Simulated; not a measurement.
# SrZrN2: energies, forces and stress near the listed structure

Method: DFT PBE, scalar-relativistic, plane waves, PAW.

## (1) The starting structure

The structure is trigonal, space group R-3m (No. 166). The conventional cell has a = 3.377 Å, b = 3.377 Å, c = 17.766 Å, α = 90.00°, β = 90.00°, γ = 120.00°. Sr (site symmetry -3m) has 6 N at 2.64 Å as nearest neighbours. Around Zr (site symmetry -3m) lie 6 N at 2.28 Å. N (site symmetry 3m) is surrounded by 3 Zr at 2.28 Å and 3 Sr at 2.64 Å.

Coordinates:

```
CELL_PARAMETERS angstrom
1.68831 0.97475 5.92195
-1.68831 0.97475 5.92195
0.00000 -1.94950 5.92195
ATOMIC_POSITIONS crystal
Sr 0.00000 0.00000 0.00000
Zr 0.50000 0.50000 0.50000
N 0.76659 0.76659 0.76659
N 0.23341 0.23341 0.23341
```

The structure comes from the Materials Project (structure only).

## (2) Strain and moves within the space group

The change: strain xx, yy, zz, yz, xz, xy = +1.4, +1.4, +10.4, +0.0, +0.0, +0.0 %; atoms moved by 0.03 Å root mean square, at most 0.04 Å.

input.yaml reads:

```yaml
crystal:
  lattice:
    - [1.7115454403, 0.9881612207, 6.5364117756]
    - [-1.7115454403, 0.9881612207, 6.5364117756]
    - [0.0, -1.9763224413, 6.5364117756]
  atoms:
    - { symbol: Sr, position: [0.0, 0.0, 0.0] }
    - { symbol: Zr, position: [0.5, 0.5, 0.5] }
    - { symbol: "N", position: [0.7642022724, 0.7642022724, 0.7642022724] }
    - { symbol: "N", position: [0.2357977276, 0.2357977276, 0.2357977276] }
basis:
  ecutwfc: 420
kpoints:
  mp_grid: { grid: [12, 12, 12] }
hamiltonian:
  xc: pbe
scf:
  occupations: { method: gaussian, width: 0.05 }
output:
  forces: true
  stress: true
  eigenvalues: true
  populations: true
```

Run with:

```console
$ dft run input.yaml --threads 1 --pin off --max-ram 1331MiB --backend cpu --events-out ev --progress --plain --runs-dir out
```

What time and memory should one allow on 1 thread of an x86-64 CPU, shared host?

About 35 s, with a peak of 0.5 GiB.
